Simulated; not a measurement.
Space group P1 (No. 1). a = 4.439 Å, b = 4.668 Å, c = 5.378 Å, α = 65.00°, β = 66.26°, γ = 88.25°
```csv
atom,site,symmetry,x,y,z
Sc,1a,1,0.1470,0.4102,0.5908
Al,1a,1,0.3767,0.1393,0.1216
Al,1a,1,0.6078,0.8945,0.6078
Al,1a,1,0.8756,0.6771,0.0982
N,1a,1,0.7345,0.0304,0.8460
N,1a,1,0.9906,0.8087,0.3444
N,1a,1,0.2534,0.5253,0.8912
```

Equation of state of this ScAl3N3 structure (not necessarily the ground state), with shape and atoms relaxed at each volume where symmetry leaves them free. It has no gap at any of these volumes. These are results of an electronic-structure code, DFT PBE, scalar-relativistic, plane waves, PAW, not measurements.

Cutoff 420 eV; k points 8×8×8 on the computed 7-atom cell (Γ-centred); Gaussian smearing, width 0.10 eV; no spin polarisation.

| V (Å³/atom) | E − E(largest V) (meV/atom) | P (GPa) |
| --- | --- | --- |
| 11.455 | 43.64 | 18.85 |
| 11.845 | 4.97 | 13.03 |
| 12.236 | -20.49 | 8.01 |
| 12.626 | -34.58 | 3.69 |
| 13.017 | -38.90 | 0.00 |
| 13.407 | -34.87 | -3.17 |
| 13.798 | -23.75 | -5.83 |
| 14.319 | 0.00 | -8.56 |

Fit a third-order Birch–Murnaghan equation, E = E0 + (9V0B0/16)·[(x − 1)³B0' + (x − 1)²(6 − 4x)] with x = (V0/V)^(2/3), to E(V).

V0 = 13.02 Å³/atom, B0 = 113 GPa, B0' = 4.3.

The cell was found from a structure generator's guess, not taken from experiment.

Cost: of two of the runs behind this (inputs of 7 atoms; 1 unconverged or failed), the shorter lasted 2.8 min of wall time and the longer 5.5 min, on one thread of Arm Neoverse V1. Launch command: `dft run input.yaml --threads 1 --pin off --max-ram 2560MiB --backend cpu --events-out ev --progress --plain --runs-dir out`. The hosts were shared with other jobs. The program was a development build.
